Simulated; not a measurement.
All numbers below come from DFT PBE, scalar-relativistic, plane waves, PAW. All cells share a 420 eV cutoff and Γ-centred k meshes spaced about 0.3 Å⁻¹ or finer (0.25 for metals, 2π included). No spin polarisation in the final relaxations.

Temperature and zero-point effects are left out. All come from trial cells, and lower structures may exist.

Question: Order these relaxed structures of Ga2As3 by energy, lowest first, with the energy over the lowest of them.
A.

```cif
data_structure
_symmetry_space_group_name_H-M 'R-3m:H'
_symmetry_Int_Tables_number 166
_cell_length_a 3.8528
_cell_length_b 3.8528
_cell_length_c 24.2319
_cell_angle_alpha 90.000
_cell_angle_beta 90.000
_cell_angle_gamma 120.000
_cell_volume 311.51
loop_
_atom_site_label
_atom_site_type_symbol
_atom_site_symmetry_multiplicity
_atom_site_Wyckoff_symbol
_atom_site_fract_x
_atom_site_fract_y
_atom_site_fract_z
_atom_site_occupancy
Ga1 Ga 6 c 0.66667 0.33333 0.72564 1
As1 As 6 c 0.00000 0.00000 0.80521 1
As2 As 3 a 0.00000 0.00000 0.00000 1
```

B.

```cif
data_structure
_symmetry_space_group_name_H-M 'P-3m1'
_symmetry_Int_Tables_number 164
_cell_length_a 4.0867
_cell_length_b 4.0867
_cell_length_c 16.6829
_cell_angle_alpha 90.000
_cell_angle_beta 90.000
_cell_angle_gamma 120.000
_cell_volume 241.30
loop_
_atom_site_label
_atom_site_type_symbol
_atom_site_symmetry_multiplicity
_atom_site_Wyckoff_symbol
_atom_site_fract_x
_atom_site_fract_y
_atom_site_fract_z
_atom_site_occupancy
Ga1 Ga 2 d 0.66667 0.33333 0.82058 1
Ga2 Ga 2 c 0.00000 0.00000 0.62084 1
As1 As 2 c 0.00000 0.00000 0.77368 1
As2 As 2 d 0.66667 0.33333 0.97450 1
As3 As 2 d 0.66667 0.33333 0.42925 1
```

C.

```cif
data_structure
_symmetry_space_group_name_H-M 'P3m1'
_symmetry_Int_Tables_number 156
_cell_length_a 4.0308
_cell_length_b 4.0308
_cell_length_c 16.6126
_cell_angle_alpha 90.000
_cell_angle_beta 90.000
_cell_angle_gamma 120.000
_cell_volume 233.75
loop_
_atom_site_label
_atom_site_type_symbol
_atom_site_symmetry_multiplicity
_atom_site_Wyckoff_symbol
_atom_site_fract_x
_atom_site_fract_y
_atom_site_fract_z
_atom_site_occupancy
Ga1 Ga 1 a 0.00000 0.00000 0.44780 1
Ga2 Ga 1 b 0.33333 0.66667 0.64829 1
Ga3 Ga 1 b 0.33333 0.66667 0.04688 1
Ga4 Ga 1 c 0.66667 0.33333 0.24711 1
As1 As 1 c 0.66667 0.33333 0.39764 1
As2 As 1 a 0.00000 0.00000 0.59840 1
As3 As 1 b 0.33333 0.66667 0.79904 1
As4 As 1 a 0.00000 0.00000 0.99019 1
As5 As 1 b 0.33333 0.66667 0.19709 1
As6 As 1 c 0.66667 0.33333 0.86856 1
```

Answer: C (0 meV/atom), B (119 meV/atom), A (199 meV/atom). Forms: C P3m1; B P-3m1; A tetradymite type, R-3m. Counting As atoms around Ga (those within 1.25 times the shortest such distance or 1.15 times the sum of covalent radii, 1.27 where that leaves under three; a plus sign parts nearer from farther groups): C has Ga 4; B has Ga 4; A has Ga 3+3. C holds As–As nets (shortest 2.60 Å); B holds As–As nets (shortest 2.51 Å); A holds As–As nets (shortest 2.61 Å).

Weakly bound directions are ill-defined at this level, which has no dispersion term (P3m1, P-3m1), and this can change margins and order among such cells. In R-3m an odd number of electrons in the primitive cell allows no gap without spin; a larger cell or a magnetic state could open one. A magnetic state wasn't ruled out in cells without spin, among them R-3m. With atoms moved at random, P3m1 came back. Without a clear test, and held by symmetry: P-3m1 and R-3m. Some structure types and database cells were kept out of the candidates from the start, so a known form may be missing.

Run times: 6 of the runs behind this (PBE cell relaxation; inputs of 5 to 10 atoms) took 27 s to 5.2 min of wall time each (median 93 s), on one thread of Intel Xeon 6975P-C (Granite Rapids). Launch command: `dft run input.yaml --threads 1 --pin off --max-ram 2560MiB --backend cpu --events-out ev --progress --plain --runs-dir out`. The hosts were shared with other jobs. The program was a development build.
